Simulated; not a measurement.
InP (honeycomb monolayer) at its r2SCAN geometry. One HSE06 run serves as the base. The settings are then varied one at a time, some on purpose to values that make no sense. Doubtful ones may also carry a cap on iterations. All numbers are computed, and spin polarisation is off unless an edit sets a moment.

Base input:
```yaml
crystal:
  lattice:
    - [4.197821208, 0.0, 0.0]
    - [-2.098910604, 3.6354198067, 0.0]
    - [0.0, 0.0, 24.6]
  atoms:
    - { symbol: In, position: [0.3333333333, 0.6666666667, 0.3250095251] }
    - { symbol: P, position: [0.6666666667, 0.3333333333, 0.3416571415] }
  periodic: [true, true, false]
kpoints:
  mp_grid: { grid: [6, 6, 1] }
hamiltonian:
  xc: hse06
scf:
  occupations: { method: fixed }
  n_extra_bands: 4
output:
  forces: true
  stress: true
  eigenvalues: true
```

Base results:
```
Basis set: ecut = 420 eV, 7229 PW (Γ)
Symmetry: 6 space group operations
Space group: P3m1 (ITA 156)
k-points: 7 of 36 (time reversal used)
Exchange kernel: α = 0.2500, screened, ω = 0.2079 Å⁻¹, Wigner–Seitz truncation, v(0) = 1046.8238 eV·Å³, q-mesh 6×6×1
hybrid SCF converged: 2 outer / 12 inner (+5 warm-up)
Free energy (F): -6357.541650 eV
Fermi energy:    -5.564719 eV
--- Forces (eV/Å), atoms counted from 1 ---
  atom   1  In      0.00000      0.00000      0.04096
  atom   2  P       0.00000      0.00000    -0.04103
--- 2D stress c σ (N/m, compression-positive) ---
       -0.109780       0.000000       0.000000
        0.000000      -0.109780       0.000000
        0.000000       0.000000       0.000000
  P = ½ c Tr σ = -0.1098 N/m
--- Band table (eV; the first three rows and the last of 7) ---
  k-point 0: bands = […, -21.2361, -21.2361, -16.8329, -7.6465, -5.8419, -5.8419, -3.7227, -1.3045, -0.1040, 0.2293]
  k-point 1: bands = […, -21.2424, -21.2320, -16.5759, -8.0284, -7.0614, -6.2965, -2.4814, -1.0834, 0.0046, 0.2590]
  k-point 2: bands = […, -21.2538, -21.2159, -15.9012, -10.1813, -7.0091, -6.4589, -2.3856, -1.5636, 0.3406, 1.0902]
  k-point 6: bands = […, -21.2536, -21.2160, -15.1325, -11.2251, -8.8125, -5.5647, -2.5821, 0.6516, 0.8268, 2.0438]
```
The gap over this mesh is 1.842 eV.

Run as `dft run input.yaml --threads 4 --pin off --max-ram 4608MiB --backend cpu --events-out ev --progress --plain --runs-dir out`. It took 100 s on 4 threads of Arm Neoverse N1, on a shared host, load about 0.9 per core; peak host memory 2 GiB.

Task: These lines are set or replaced. What follows?
```yaml
hamiltonian:
  xc: pbe0
```

Result: The mean stress moves by -0.1 N/m and the gap on the mesh by +0.662 eV (to 2.504). It's another functional on the same cell, so totals aren't comparable.
```
Exchange kernel: α = 0.2500, full range, Wigner–Seitz truncation, v(0) = 19539.4892 eV·Å³, q-mesh 6×6×1
hybrid SCF converged: 3 outer / 15 inner (+5 warm-up)
Free energy (F): -6357.009217 eV
Fermi energy:    -5.920468 eV
--- Forces (eV/Å), atoms counted from 1 ---
  atom   1  In      0.00000      0.00000      0.05338
  atom   2  P       0.00000      0.00000    -0.05337
--- 2D stress c σ (N/m, compression-positive) ---
       -0.197659       0.000000       0.000000
        0.000000      -0.197659       0.000000
        0.000000       0.000000       0.000000
  P = ½ c Tr σ = -0.1977 N/m
```

Task: These lines are set or replaced. What follows?
```yaml
scf:
  exx: { ecutfock_ratio: 2 }
```

Result: Energy, stress and gap stay within 1 meV an atom, 0.1 N/m and 0.005 eV of the base. The result hardly depends on this setting here.

Task: Predict the outcome of this edit.
```yaml
kpoints:
  mp_grid: { grid: [4, 4, 1] }
```

Result: The free energy moves by +27 meV an atom, the mean stress by 0.0 N/m and the gap on the mesh by +0.309 eV (to 2.151). The gap changes mostly because other points are sampled; a mesh that misses a band edge overestimates it. The mesh is too coarse.
Lines that differ from the base's log, and the results:
```
k-points: 4 of 16 (time reversal used)
Exchange kernel: α = 0.2500, screened, ω = 0.2079 Å⁻¹, Wigner–Seitz truncation, v(0) = 1039.2578 eV·Å³, q-mesh 4×4×1
hybrid SCF converged: 2 outer / 13 inner (+4 warm-up)
Free energy (F): -6357.487528 eV
Fermi energy:    -5.841647 eV
--- Forces (eV/Å), atoms counted from 1 ---
  atom   1  In      0.00000      0.00000      0.01897
  atom   2  P       0.00000      0.00000    -0.01893
--- 2D stress c σ (N/m, compression-positive) ---
       -0.092221       0.000000       0.000000
        0.000000      -0.092221       0.000000
        0.000000       0.000000       0.000000
  P = ½ c Tr σ = -0.0922 N/m
```

No spin-orbit coupling is included; it can move band edges with weight on the heavy atoms by tenths of an eV.

The stress of a hybrid is loosely converged in these runs.

The meshes of the hybrids are coarse, so their gaps aren't converged to the digits shown.
